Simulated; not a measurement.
## ThSi in the FeB-type structure

**The experiment.** The Crystallography Open Database holds a cell as deposited of orthorhombic ThSi (space group Pnma), temperature not stated (1956): axes, shortest first, 4.150, 5.890, 7.880 Å, 24.08 Å³/atom.

The computed numbers are results of PBE, scalar-relativistic (no spin polarisation) in a plane-wave PAW code at 420 eV, 4×8×6 k-mesh, Gaussian smearing of 0.05 eV. The datasets are the program's generated set soft_2.

```cif
data_structure
_symmetry_space_group_name_H-M 'P 1'
_symmetry_Int_Tables_number 1
_cell_length_a 7.9239
_cell_length_b 4.1573
_cell_length_c 5.8996
_cell_angle_alpha 90.000
_cell_angle_beta 90.000
_cell_angle_gamma 90.000
_cell_volume 194.35
loop_
_atom_site_label
_atom_site_type_symbol
_atom_site_fract_x
_atom_site_fract_y
_atom_site_fract_z
_atom_site_occupancy
Th1 Th 0.82025 0.25000 0.12427 1
Th2 Th 0.32025 0.25000 0.37573 1
Th3 Th 0.17975 0.75000 0.87573 1
Th4 Th 0.67975 0.75000 0.62427 1
Si1 Si 0.96181 0.25000 0.62822 1
Si2 Si 0.46181 0.25000 0.87178 1
Si3 Si 0.03819 0.75000 0.37178 1
Si4 Si 0.53819 0.75000 0.12822 1
```

The start was a prototype's sites filled with these elements; the Crystallography Open Database holds the compound in this structure.

The geometry was relaxed with PBE and stays fixed; the gap of the first row includes a band path, the others are on their meshes. A negative pressure means that the level wants a smaller cell.

```
level  k-mesh  gap (eV)  P (GPa)  f electrons (Löwdin)  rough cost (core-min)
  PBE   4×8×6     metal      0.0                  0.44                      –
```

Task: One more run on this cell gave a gap of zero (metallic), a pressure of 0.5 GPa. Which level was it?
A. r²SCAN (4×8×6, 500 eV)
B. LDA (4×8×6)
C. PBE with spin–orbit coupling (4×8×6)
D. PBEsol (4×8×6)

Result: A.

Task: One more run on this cell gave a gap of zero (metallic), a pressure of -3.0 GPa. Which level was it?
A. r²SCAN (4×8×6, 500 eV)
B. LDA (4×8×6)
C. PBE with spin–orbit coupling (4×8×6)
D. PBEsol (4×8×6)

Result: D.

The levels offered and not asked for:
```tsv
level	k-mesh	gap (eV)	P (GPa)	f electrons (Löwdin)	rough cost (core-min)
PBE with spin–orbit coupling	4×8×6	metal	-0.4	0.42	8
LDA	4×8×6	metal	-4.6	0.45	0.7
```

**Reading the ladder.**

To first order a pressure P at this geometry moves the equilibrium volume by ΔV/V ≈ P/B0, with B0 = 95 GPa from PBE's equation of state: PBE with spin–orbit coupling −0.36/95.0 = −0.4 %, about 24.2 Å³/atom; r²SCAN 0.54/95.0 = +0.6 %, about 24.4 Å³/atom; PBEsol −3.04/95.0 = −3.2 %, about 23.5 Å³/atom; LDA −4.61/95.0 = −4.9 %, about 23.1 Å³/atom (from 24.29). These are estimates, not relaxations.

The database's cell has 24.08 Å³/atom; among these estimates PBE with spin–orbit coupling comes closest, with PBE about as close.

The pressures rise from LDA over PBEsol to PBE. The gradient terms favour an uneven density and so weaken the binding; PBEsol's are smaller than PBE's, and LDA has none.

**Comparison.** The computed cell (4.157, 5.900, 7.924 Å, 24.29 Å³/atom) differs from the database's by +0.9 % in volume, about +0.3 % in length. PBE usually overestimates volumes by a few per cent.

Pressures are a third of the stress tensor's trace; costs are rough, on shared cores (Arm Neoverse V1).
